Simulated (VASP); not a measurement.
# AlGaAs2 (an interface model) in VASP: a series of runs

Runs on AlGaAs2 (an interface model). Level: LDA. Tasks: relaxation of cell and atoms, electrostatic potential.

Program: VASP 6.6.1. These are calculated values, not measurements. Logs are shortened: lines on timing, memory, paths and dates and some standing lists are left out, and cuts for length are marked.

### Step 1. The structure

The cell holds a interface, 32 atoms: a = 4.040 Å, b = 5.713 Å, c = 32.319 Å, α = 90.00°, β = 90.00°, γ = 90.00°.

### Step 2. Relaxation of cell and atoms, LDA

INCAR

```
ALGO = Normal
EDIFF = 1E-6
EDIFFG = -0.02
ENCUT = 600
IBRION = 2
ISIF = 3
ISMEAR = 0
KPAR = 8
LASPH = T
LATTICE_CONSTRAINTS = .FALSE. .FALSE. .TRUE.
LCHARG = F
LREAL = F
LWAVE = F
NELM = 60
NSW = 60
PREC = Accurate
SIGMA = 0.05
```

KPOINTS

```
k-points
0
Gamma
  7 5 1
```

POSCAR

```
AlGaAs2
1.0
    4.0396952780      0.0000000000      0.0000000000
    0.0000000000      5.7129918500      0.0000000000
    0.0000000000      0.0000000000     32.3193699944
Al As Ga
8 16 8
Direct
    0.0000000000      0.0000000000      0.0000000000
    0.5000000000      0.5000000000      0.0616049555
    0.0000000000      0.0000000000      0.1232099110
    0.5000000000      0.5000000000      0.1848148665
    0.0000000000      0.0000000000      0.2464198219
    0.5000000000      0.5000000000      0.3080247774
    0.0000000000      0.0000000000      0.3696297329
    0.5000000000      0.5000000000      0.4312346884
    0.0000000000      0.2500000000      0.0616049555
    0.5000000000      0.7500000000      0.0000000000
    0.0000000000      0.2500000000      0.1848148665
    0.5000000000      0.7500000000      0.1232099110
    0.0000000000      0.2500000000      0.3080247774
    0.5000000000      0.7500000000      0.2464198219
    0.0000000000      0.2500000000      0.4312346884
    0.5000000000      0.7500000000      0.3696297329
    0.0000000000      0.2500000000      0.5562346884
    0.5000000000      0.7500000000      0.4928396439
    0.0000000000      0.2500000000      0.6830247774
    0.5000000000      0.7500000000      0.6196297329
    0.0000000000      0.2500000000      0.8098148665
    0.5000000000      0.7500000000      0.7464198219
    0.0000000000      0.2500000000      0.9366049555
    0.5000000000      0.7500000000      0.8732099110
    0.0000000000      0.0000000000      0.4928396439
    0.5000000000      0.5000000000      0.5562346884
    0.0000000000      0.0000000000      0.6196297329
    0.5000000000      0.5000000000      0.6830247774
    0.0000000000      0.0000000000      0.7464198219
    0.5000000000      0.5000000000      0.8098148665
    0.0000000000      0.0000000000      0.8732099110
    0.5000000000      0.5000000000      0.9366049555
```

Potentials or basis: VASP PAW LDA potentials, release 64 (Al, As, Ga_d).

Launch:

```
$ cat potpaw_LDA.64/Al/POTCAR potpaw_LDA.64/As/POTCAR potpaw_LDA.64/Ga_d/POTCAR > POTCAR
$ mpirun -np 8 vasp_std > vasp.out
```

OUTCAR:

```text
EDIFF = 1E-6
   EDIFFG = -0.02
   ENCUT = 600
   IBRION = 2
   ISIF = 3
   ISMEAR = 0
   LASPH = T
   LREAL = F
   NELM = 60
   NSW = 60
   PREC = Accurate

 ion  position               nearest neighbor table
   1  0.000  0.000  0.000-   9 2.45  10 2.47  10 2.47  23 2.50
   2  0.500  0.500  0.062-  10 2.45  12 2.45   9 2.47   9 2.47
   3  0.000  0.000  0.123-  11 2.45   9 2.45  12 2.47  12 2.47
   4  0.500  0.500  0.185-  14 2.45  12 2.45  11 2.47  11 2.47
   5  0.000  0.000  0.246-  11 2.45  13 2.45  14 2.47  14 2.47
   6  0.500  0.500  0.308-  14 2.45  16 2.45  13 2.47  13 2.47
[... 24 lines left out ...]
  31  0.000  0.000  0.873-  24 2.47  24 2.47  23 2.50  21 2.50
  32  0.500  0.500  0.937-  23 2.47  23 2.47  24 2.50  10 2.50

  LATTYP: Found a simple orthorhombic cell.
 ALAT       =     4.0396952780
 B/A-ratio  =     1.4142135624
 C/A-ratio  =     8.0004475017

  Lattice vectors:

 A1 = (   4.0396952780,   0.0000000000,   0.0000000000)
 A2 = (   0.0000000000,   5.7129918500,   0.0000000000)
 A3 = (   0.0000000000,   0.0000000000,  32.3193699944)

Analysis of symmetry for initial positions (statically):
=====================================================================
 Subroutine PRICEL returns:
 Original cell was already a primitive cell.

 Routine SETGRP: Setting up the symmetry group for a
 simple orthorhombic supercell.

 Subroutine GETGRP returns: Found  2 space group operations
 (whereof  2 operations were pure point group operations)
 out of a pool of  8 trial point group operations.

The static configuration has the point symmetry C_1h.

Analysis of symmetry for dynamics (positions and initial velocities):
=====================================================================
 Subroutine PRICEL returns:
 Original cell was already a primitive cell.

 Routine SETGRP: Setting up the symmetry group for a
 simple orthorhombic supercell.

 Subroutine GETGRP returns: Found  2 space group operations
 (whereof  2 operations were pure point group operations)
 out of a pool of  8 trial point group operations.

The dynamic configuration has the point symmetry C_1h.

 Subroutine INISYM returns: Found  2 space group operations
 (whereof  2 operations are pure point group operations),
 and found     1 'primitive' translations

----------------------------------------------------------------------------------------

                                     Primitive cell

  volume of cell :     745.8905

  direct lattice vectors                    reciprocal lattice vectors
     4.039695278  0.000000000  0.000000000     0.247543424  0.000000000  0.000000000
     0.000000000  5.712991850  0.000000000     0.000000000  0.175039634  0.000000000
     0.000000000  0.000000000 32.319369994     0.000000000  0.000000000  0.030941197

  length of vectors
     4.039695278  5.712991850 32.319369994     0.247543424  0.175039634  0.030941197

  position of ions in fractional coordinates (direct lattice)
     0.000000000  0.000000000  0.000000000
     0.500000000  0.500000000  0.061604956
     0.000000000  0.000000000  0.123209911
     0.500000000  0.500000000  0.184814866
     0.000000000  0.000000000  0.246419822
     0.500000000  0.500000000  0.308024777
[... 24 lines left out ...]
     0.000000000  0.000000000  0.873209911
     0.500000000  0.500000000  0.936604956

  ion indices of the primitive-cell ions
   primitive index   ion index
                 1           1
                 2           2
                 3           3
                 4           4
                 5           5
                 6           6
[... 24 lines left out ...]
                31          31
                32          32

----------------------------------------------------------------------------------------

 KPOINTS: k-points

Automatic generation of k-mesh.
 Grid dimensions read from file:
 generate k-points for:    7    5    1

 Generating k-lattice:

  Cartesian coordinates                     Fractional coordinates (reciprocal lattice)
     0.035363346  0.000000000  0.000000000     0.142857143  0.000000000  0.000000000
     0.000000000  0.035007927  0.000000000     0.000000000  0.200000000  0.000000000
     0.000000000  0.000000000  0.030941197     0.000000000  0.000000000  1.000000000

  Length of vectors
     0.035363346  0.035007927  0.030941197

  Shift w.r.t. Gamma in fractional coordinates (k-lattice)
     0.000000000  0.000000000  0.000000000

 Subroutine IBZKPT returns following result:
 ===========================================

 Found     12 irreducible k-points:

 Following reciprocal coordinates:
            Coordinates               Weight
  0.000000  0.000000  0.000000      1.000000
  0.142857  0.000000  0.000000      2.000000
  0.285714  0.000000  0.000000      2.000000
  0.428571  0.000000  0.000000      2.000000
  0.000000  0.200000  0.000000      2.000000
  0.142857  0.200000  0.000000      4.000000
  0.285714  0.200000  0.000000      4.000000
[... 35 lines left out ...]
   NUPDOWN=      -1.0000    fix difference up-down
   EMIN   =  10.00;   EMAX   =-10.00  energy-range for DOS
   EFERMI =   0.00;   METHOD = LEGACY
   ISMEAR =     0;   SIGMA  =   0.05  broadening in eV -4-tet -1-fermi 0-gaus
   EFERMI_NEDOS =   21; number of points for ismear=-14 and -15
   IALGO  =     38    algorithm
   IMIX   =      4    mixing-type and parameters
     AMIX     =   0.40;   BMIX     =  1.00
     AMIX_MAG =   1.60;   BMIX_MAG =  1.00
  volume/ion in A,a.u.               =      23.31       157.30
  Fermi-wavevector in a.u.,A,eV,Ry     =   1.069558  2.021171 15.564436  1.143954
  Thomas-Fermi vector in A             =   2.205241
   LORBIT       =      0    0 simple, 1 ext, 2 COOP (PROOUT), +10 PAW based schemes
   GGA     = CA    functional components
   LHFCALC =     F    Hartree Fock is set to
   AEXX    =    0.0000 exact exchange contribution
   IVDW    =     0    specifies the selected vdW correction
   LEPSILON=     F    determine dielectric tensor
   LRPA    =     F    only Hartree local field effects (RPA)
 conjugate gradient relaxation of ions
 non-spin polarized calculation
 Gauss-broadening in eV      SIGMA  =   0.05
  energy-cutoff  :      600.00
  volume of cell :      745.89
 maximum number of plane-waves:     24964
   NGX = 17   NGY = 23   NGZ =129

--------------------------------------- Ionic step        1  -------------------------------------------

 number of electron     208.0000068 magnetization

 Free energy of the ion-electron system (eV)
  ---------------------------------------------------
  ext. energy  EPLUGINS =         0.00000000
  ---------------------------------------------------
  free energy    TOTEN  =      -160.75910549 eV

  energy without entropy =     -160.75910549  energy(sigma->0) =     -160.75910549

------------------------ aborting loop because EDIFF is reached ----------------------------------------

  FORCE on cell =-STRESS in cart. coord.  units (eV):
  Direction    XX          YY          ZZ          XY          YZ          ZX
  --------------------------------------------------------------------------------------
  -------------------------------------------------------------------------------------
  Total      -14.5360460    -14.4975139    -14.1460739      0.0000000      0.0041549      0.0000000
  in kB      -31.2235135    -31.1407466    -30.3858513      0.0000000      0.0089248      0.0000000
  external PRESSURE =     -30.9167038 kB  Pullay stress =       0.0000000 kB
[... 179 lines left out ...]
  FREE ENERGIE OF THE ION-ELECTRON SYSTEM (eV)
  ---------------------------------------------------
  free  energy   TOTEN  =      -160.9354457417 eV

  energy  without entropy=     -160.9354457417  energy(sigma->0) =     -160.93544574

 E-fermi :   4.1086     XC(G=0):  -9.5704

 val. band max:        3.8674082125   @ k =   0.0000   0.0000   0.0000
 cond. band min:       4.6403630197   @ k =   0.0000   0.0000   0.0000
 fundamental gap:      0.7729548072
 Fermi energy:         4.1086196350

 k-point     1 :       0.0000    0.0000    0.0000
  band No.  band energies     occupation
      1     -11.0674      2.00000
      2     -11.0646      2.00000
      3     -11.0461      2.00000
      4     -11.0361      2.00000
      5     -11.0216      2.00000
      6     -11.0097      2.00000
[... 1417 lines left out ...]
    115       6.8718      0.00000
    116       6.8762      0.00000
 [bands above 116 left out]

[... ionic steps 4 to 16 ...]

--------------------------------------- Ionic step       17  -------------------------------------------

 number of electron     208.0000059 magnetization

------------------------ aborting loop because EDIFF is reached ----------------------------------------
[... 127 lines left out ...]
--------------------------------------- Ionic step       19  -------------------------------------------

 number of electron     208.0000060 magnetization

 Free energy of the ion-electron system (eV)
  ---------------------------------------------------
  ext. energy  EPLUGINS =         0.00000000
  ---------------------------------------------------
  free energy    TOTEN  =      -161.02907741 eV

  energy without entropy =     -161.02907741  energy(sigma->0) =     -161.02907741

 E-fermi :   4.1126     XC(G=0):  -9.5740

 val. band max:        3.8885500781   @ k =   0.0000   0.0000   0.0000
 cond. band min:       4.6610060349   @ k =   0.0000   0.0000   0.0000
 fundamental gap:      0.7724559568
 Fermi energy:         4.1125604732

 k-point     1 :       0.0000    0.0000    0.0000
  band No.  band energies     occupation
      1     -11.0477      2.00000
      2     -11.0442      2.00000
      3     -11.0336      2.00000
      4     -11.0214      2.00000
      5     -11.0050      2.00000
      6     -10.9919      2.00000
[... 1417 lines left out ...]
    115       6.8803      0.00000
    116       6.8810      0.00000
 [bands above 116 left out]

------------------------ aborting loop because EDIFF is reached ----------------------------------------

  FORCE on cell =-STRESS in cart. coord.  units (eV):
  Direction    XX          YY          ZZ          XY          YZ          ZX
  --------------------------------------------------------------------------------------
  -------------------------------------------------------------------------------------
  Total      -12.0597236     -9.8743255     -0.1867351      0.0000000     -0.0061170      0.0000000
  in kB      -26.5400532    -21.7306078     -0.4109512      0.0000000     -0.0134617      0.0000000
  external PRESSURE =     -16.2272041 kB  Pullay stress =       0.0000000 kB
[... 47 lines left out ...]
  FREE ENERGIE OF THE ION-ELECTRON SYSTEM (eV)
  ---------------------------------------------------
  free  energy   TOTEN  =      -161.0290774088 eV

  energy  without entropy=     -161.0290774088  energy(sigma->0) =     -161.02907741

 reached required accuracy - stopping structural energy minimisation
```

It took 68 min on 8 MPI ranks of Intel Xeon 6975P-C (Granite Rapids), shared host; peak memory 1.4 GiB.

Results:

```
Free energy                            : -161.0291 eV
Relaxed volume                         : 22.75 Å³/atom
Relaxed cell                           : a = 4.040 Å, b = 5.713 Å, c = 31.545 Å, α = 90.00°, β = 90.00°, γ = 90.00°
Space group after relaxing (to 0.05 Å) : Pmn2_1 (No. 31)
Energy gained by relaxing              : 8.4 meV/atom
Ionic steps                            : 19
Pressure after relaxing                : -1.6 GPa
Largest force after relaxing           : 0.019 eV/Å
Band gap on the k mesh                 : 0.77 eV, direct
```

Forces in eV/Å, atoms in the order of the input:
```
Al   0.000  0.010 -0.010
Al   0.000  0.011  0.001
Al   0.000 -0.001 -0.003
Al   0.000  0.001 -0.010
Al   0.000  0.011  0.000
Al   0.000  0.001  0.012
Al   0.000  0.002  0.001
Al   0.000  0.017  0.002
As   0.000 -0.006  0.017
As   0.000 -0.005  0.000
As   0.000 -0.004 -0.009
As   0.000  0.000  0.008
As   0.000 -0.004  0.007
As   0.000 -0.013  0.001
As   0.000 -0.010 -0.017
As   0.000  0.003 -0.012
As   0.000 -0.005 -0.015
As   0.000 -0.008  0.000
As   0.000 -0.008  0.012
As   0.000 -0.011 -0.004
As   0.000 -0.009 -0.010
As   0.000  0.001 -0.002
As   0.000 -0.005  0.010
As   0.000 -0.016  0.005
Ga   0.000  0.004  0.010
Ga   0.000 -0.006  0.002
Ga   0.000  0.013  0.002
Ga   0.000  0.013  0.007
Ga   0.000  0.003  0.000
Ga   0.000  0.014 -0.010
Ga   0.000  0.008  0.001
Ga   0.000 -0.003  0.003
```

Step by step:
```tsv
step	energy change (eV)	largest force (eV/Å)	pressure (GPa)	volume (Å³)
1	0.0000	0.3139	-3.09	745.89
2	-0.1761	0.2392	-1.71	729.98
3	-0.1763	0.2402	-1.65	729.40
4	-0.2057	0.1248	-1.59	728.14
5	-0.2076	0.1123	-1.55	727.72
6	-0.2140	0.0900	-1.53	727.49
7	-0.2233	0.1226	-1.49	726.99
8	-0.2226	0.2382	-1.41	725.97
9	-0.2262	0.1620	-1.46	726.52
10	-0.2302	0.1449	-1.47	726.63
11	-0.2404	0.1126	-1.50	726.97
12	-0.2519	0.0957	-1.57	727.64
13	-0.2533	0.1217	-1.61	727.96
14	-0.2583	0.0761	-1.62	728.16
15	-0.2632	0.0926	-1.66	728.50
16	-0.2638	0.1161	-1.69	728.66
17	-0.2684	0.0485	-1.62	728.05
18	-0.2694	0.0387	-1.58	727.59
19	-0.2700	0.0194	-1.62	728.02
```

Final structure:
```cif
data_structure
_symmetry_space_group_name_H-M 'P 1'
_symmetry_Int_Tables_number 1
_cell_length_a 4.0397
_cell_length_b 5.7130
_cell_length_c 31.5452
_cell_angle_alpha 90.000
_cell_angle_beta 90.000
_cell_angle_gamma 90.000
_cell_volume 728.02
loop_
_atom_site_label
_atom_site_type_symbol
_atom_site_fract_x
_atom_site_fract_y
_atom_site_fract_z
_atom_site_occupancy
Al1 Al 0.00000 0.99756 0.99570 1
Al2 Al 0.50000 0.49759 0.05837 1
Al3 Al 0.00000 0.99841 0.12115 1
Al4 Al 0.50000 0.49855 0.18383 1
Al5 Al 0.00000 0.99833 0.24654 1
Al6 Al 0.50000 0.49836 0.30914 1
Al7 Al 0.00000 0.99788 0.37196 1
Al8 Al 0.50000 0.49743 0.43465 1
As1 As 0.00000 0.25097 0.05836 1
As2 As 0.50000 0.75102 0.99573 1
As3 As 0.00000 0.25154 0.18388 1
As4 As 0.50000 0.75126 0.12104 1
As5 As 0.00000 0.25139 0.30923 1
As6 As 0.50000 0.75174 0.24649 1
As7 As 0.00000 0.25106 0.43468 1
As8 As 0.50000 0.75081 0.37195 1
As9 As 0.00000 0.25273 0.55949 1
As10 As 0.50000 0.75263 0.49706 1
As11 As 0.00000 0.25161 0.68394 1
As12 As 0.50000 0.75202 0.62176 1
As13 As 0.00000 0.25188 0.80864 1
As14 As 0.50000 0.75140 0.74636 1
As15 As 0.00000 0.25258 0.93324 1
As16 As 0.50000 0.75285 0.87089 1
Ga1 Ga 0.00000 0.99884 0.49728 1
Ga2 Ga 0.50000 0.49938 0.55940 1
Ga3 Ga 0.00000 0.99809 0.62164 1
Ga4 Ga 0.50000 0.49787 0.68399 1
Ga5 Ga 0.00000 0.99812 0.74631 1
Ga6 Ga 0.50000 0.49811 0.80875 1
Ga7 Ga 0.00000 0.99899 0.87096 1
Ga8 Ga 0.50000 0.49897 0.93306 1
```

A hybrid or GW would open this gap; LDA tends to underestimate it.

### Step 3. Electrostatic potential, LDA

This run uses another cell than the first one, of 22.75 Å³/atom, 0.976 times its volume.

INCAR

```
  PREC = Accurate
  ENCUT = 520
  EDIFF = 1E-6
  ISMEAR = 0
  SIGMA = 0.05
  LREAL = F
  LASPH = T
  NELM = 60
  ALGO = Normal
  ISIF = 2
  LWAVE = F
  LCHARG = T
  LVHAR = T
  KPAR = 8
```

KPOINTS

```
Automatic mesh
0
Gamma
  7 5 1
```

POSCAR

```
AlGaAs2                                 
1.0
    4.0396952780      0.0000000000      0.0000000000
    0.0000000000      5.7129918500      0.0000000000
    0.0000000000      0.0000000000     31.5452472326
  Al              As              Ga            
     8    16     8
Direct
     0.0000000000000000    0.9975618631182203    0.9956993629407365
     0.5000000000000000    0.4975899256697061    0.0583649928348309
     0.0000000000000000    0.9984114002761691    0.1211488273526947
     0.5000000000000000    0.4985504404126705    0.1838291049027655
     0.0000000000000000    0.9983339044813306    0.2465399851243447
     0.5000000000000000    0.4983618238373689    0.3091352531216015
     0.0000000000000000    0.9978782225897503    0.3719575564262312
     0.5000000000000000    0.4974336714595462    0.4346477112670777
     0.0000000000000000    0.2509710820126523    0.0583558419374958
     0.5000000000000000    0.7510191414697887    0.9957272556153621
     0.0000000000000000    0.2515404207322133    0.1838758664247782
     0.5000000000000000    0.7512591725351843    0.1210388231793405
     0.0000000000000000    0.2513937794608358    0.3092299628806013
     0.5000000000000000    0.7517429948957806    0.2464927486410604
     0.0000000000000000    0.2510617701011767    0.4346757191833435
     0.5000000000000000    0.7508108948828457    0.3719486612372333
     0.0000000000000000    0.2527277085246249    0.5594909982630270
     0.5000000000000000    0.7526290120796143    0.4970559895736532
     0.0000000000000000    0.2516143083742012    0.6839430338028497
     0.5000000000000000    0.7520185958047619    0.6217647820159725
     0.0000000000000000    0.2518778658777286    0.8086402458643611
     0.5000000000000000    0.7514033074817114    0.7463567645015470
     0.0000000000000000    0.2525795577194517    0.9332412356536919
     0.5000000000000000    0.7528534122358154    0.8708919303784088
     0.0000000000000000    0.9988399462072367    0.4972781360585993
     0.5000000000000000    0.4993821661787574    0.5593977924892968
     0.0000000000000000    0.9980914228661473    0.6216443894879117
     0.5000000000000000    0.4978716229464289    0.6839947335315163
     0.0000000000000000    0.9981204389238999    0.7463084956186068
     0.5000000000000000    0.4981053247526159    0.8087461605894855
     0.0000000000000000    0.9989936286365836    0.8709553127179004
     0.5000000000000000    0.4989711734551813    0.9330566285836703
```

Potentials or basis: VASP PAW LDA potentials, release 64 (Al, As, Ga_d).

Launch:

```
$ cat potpaw_LDA.64/Al/POTCAR potpaw_LDA.64/As/POTCAR potpaw_LDA.64/Ga_d/POTCAR > POTCAR
$ mpirun -np 8 vasp_std > vasp.out
```

It took 5 min on 8 MPI ranks of Intel Xeon 6975P-C (Granite Rapids), shared host; peak memory 0.99 GiB.

It converged, with:

```yaml
Free_energy: -161.0281 eV
Pressure: -1.6 GPa
Largest_force: 0.020 eV/Å
Band_gap_on_the_k_mesh: 0.77 eV, direct
```

Forces on the atoms (eV/Å):
```
Al   0.000  0.010 -0.010
Al   0.000  0.012  0.001
Al   0.000 -0.001 -0.003
Al   0.000  0.001 -0.010
Al   0.000  0.011  0.000
Al   0.000  0.001  0.012
Al   0.000  0.002  0.001
Al   0.000  0.017  0.002
As   0.000 -0.006  0.017
As   0.000 -0.005  0.000
As   0.000 -0.004 -0.009
As   0.000  0.000  0.008
As   0.000 -0.004  0.008
As   0.000 -0.013  0.001
As   0.000 -0.009 -0.017
As   0.000  0.003 -0.012
As   0.000 -0.005 -0.015
As   0.000 -0.008  0.000
As   0.000 -0.007  0.012
As   0.000 -0.011 -0.004
As   0.000 -0.009 -0.010
As   0.000  0.002 -0.002
As   0.000 -0.005  0.010
As   0.000 -0.016  0.005
Ga   0.000  0.004  0.009
Ga   0.000 -0.007  0.003
Ga   0.000  0.014  0.005
Ga   0.000  0.013  0.010
Ga   0.000  0.002  0.001
Ga   0.000  0.014 -0.012
Ga   0.000  0.008 -0.002
Ga   0.000 -0.004  0.001
```

Stress tensor (GPa, compression positive):
```
-2.64  0.00  0.00
 0.00 -2.15  0.00
 0.00  0.00 -0.02
```

Levels at points of the mesh, in eV from the valence-band top:
```
           k point  band 101  band 102  band 103  band 104  band 105  band 106  band 107  band 108
(0.00, 0.00, 0.00)     -0.15     -0.11     -0.03      0.00      0.77      1.11      1.38      1.44
```

A hybrid or GW would open this gap; LDA tends to underestimate it.
